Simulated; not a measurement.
**Two states of GdHO2**

```
CELL_PARAMETERS angstrom
6.10354 0.00000 0.00000
0.00000 3.72243 0.00000
-1.46745 0.00000 4.19036
ATOMIC_POSITIONS crystal
O 0.57100 0.75000 0.75500
O 0.42900 0.25000 0.24500
Gd 0.19180 0.75000 0.33100
Gd 0.80820 0.25000 0.66900
O 0.05800 0.75000 0.77100
O 0.94200 0.25000 0.22900
H 0.58200 0.75000 0.98800
H 0.41800 0.25000 0.01200
```

Level: PBE, with U = 4.36 eV and J = 0.58 eV on Gd f (all-electron-ortho-atomic projectors); 420 eV; 3×5×4 Γ-centred mesh; fermi-dirac occupations (width 0.1 eV); the program, fixed geometry.

State A: Gd3 up, Gd4 down (collinear spin). State B: Gd3 up, Gd4 up (collinear spin).

Task: Compare the two self-consistent states.

Result: They are level within 1 meV an atom.

| state | free energy (meV/atom) | largest moment in a small sphere (μB) | net moment (μB/cell) | gap on mesh (eV) | pressure (GPa) | largest force (eV/Å) |
| --- | --- | --- | --- | --- | --- | --- |
| A | 0.0 | 6.86 | 0.00 | 3.61 | -2.8 | 1.81 |
| B | 0.7 | 6.86 | 14.00 | 3.46 | -2.7 | 1.81 |

Origin: a known structure type with other elements, at an estimated volume, so it need not be a known compound. Caveats: atoms or cell far from equilibrium; an odd or shifted mesh can miss the band edges, so this level's true gap may be smaller.

Of two timed runs behind this (inputs of 8 atoms), the shorter took 88 s of wall time and the longer 2.2 min, on one thread (processor not recorded). The program was a development build.
